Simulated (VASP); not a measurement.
Set up this calculation in VASP 6.6.1, as the native input.

| Item | Value |
| --- | --- |
| Task | relaxation of cell and atoms |
| Functional | PBE |
| Potentials or basis | VASP PAW PBE potentials, release 64 (Nb_sv, Si, N) |
| Cutoff | 520 eV |
| k mesh | 4 × 4 × 4 |
| Occupations | gaussian, width 0.05 eV |
| Spin | no spin polarisation |
| Further INCAR settings | PREC = Normal; LREAL = Auto; ALGO = Fast; EDIFF = 1e-05; ISYM = 0; IBRION = 2; EDIFFG = -0.03; NSW = 110; ISIF = 3 |

The structure of NbSiN3 lies in POSCAR:

```
NbSiN3
1.0
    2.7033452600     -5.0397762900     -0.0407380000
    2.6967990600      5.0363061400      0.0160468800
   -0.9135246700      0.0295699400      5.1726770100
Nb Si N
2 2 6
Direct
    0.9518139900      0.6007991500      0.6662585300
    0.6300056700      0.9669512500      0.7064265700
    0.3402257700      0.0467988100      0.2101036500
    0.9924888100      0.3091578600      0.2340841200
    0.1724161100      0.1353591000      0.2724071900
    0.6975546500      0.2372770900      0.3426127400
    0.2585561000      0.7107211200      0.3607201000
    0.7238743800      0.6962869000      0.7244641500
    0.9292340400      0.3333841100      0.9226251300
    0.3366861000      0.9246703900      0.8946728600
```

The cell was built by a generator and needn't be a form met in nature.

The input as run:

INCAR

```
SYSTEM = NbSiN3
PREC = Normal
ENCUT = 520
EDIFF = 1E-5
ISMEAR = 0
SIGMA = 0.05
LREAL = Auto
LASPH = .True.
NELM = 80
ALGO = Fast
ISIF = 3
LWAVE = .False.
LCHARG = .False.
GGA = PE
IBRION = 2
NSW = 110
EDIFFG = -0.03
ISYM = 0
KPAR = 2
```

KPOINTS

```
Automatic mesh
0
Gamma
  4 4 4
  0 0 0
```

Potentials or basis: VASP PAW PBE potentials, release 64 (Nb_sv, Si, N).

The run is started by

```sh
$ cat potpaw_PBE.64/Nb_sv/POTCAR potpaw_PBE.64/Si/POTCAR potpaw_PBE.64/N/POTCAR > POTCAR
$ mpirun -np 2 vasp_std > vasp.out
```

It gave:

The relaxed volume is 13.88 Å³/atom, the relaxed cell is a = 5.707 Å, b = 5.706 Å, c = 5.227 Å, α = 94.56°, β = 94.69°, γ = 124.13° and the space group after relaxing (to 0.05 Å) is Cm (No. 8). The energy gained by relaxing is 440.5 meV/atom, the ionic steps are 36 and the pressure after relaxing is 0.0 GPa. The largest force after relaxing is 0.029 eV/Å and the band gap on the k mesh is 1.35 eV, indirect (least direct gap 1.43 eV).

It took 17 min on 2 MPI ranks on Intel(R) Xeon(R) 6975P-C (Granite Rapids), with other jobs on the host, peak memory 0.26 GiB a rank.
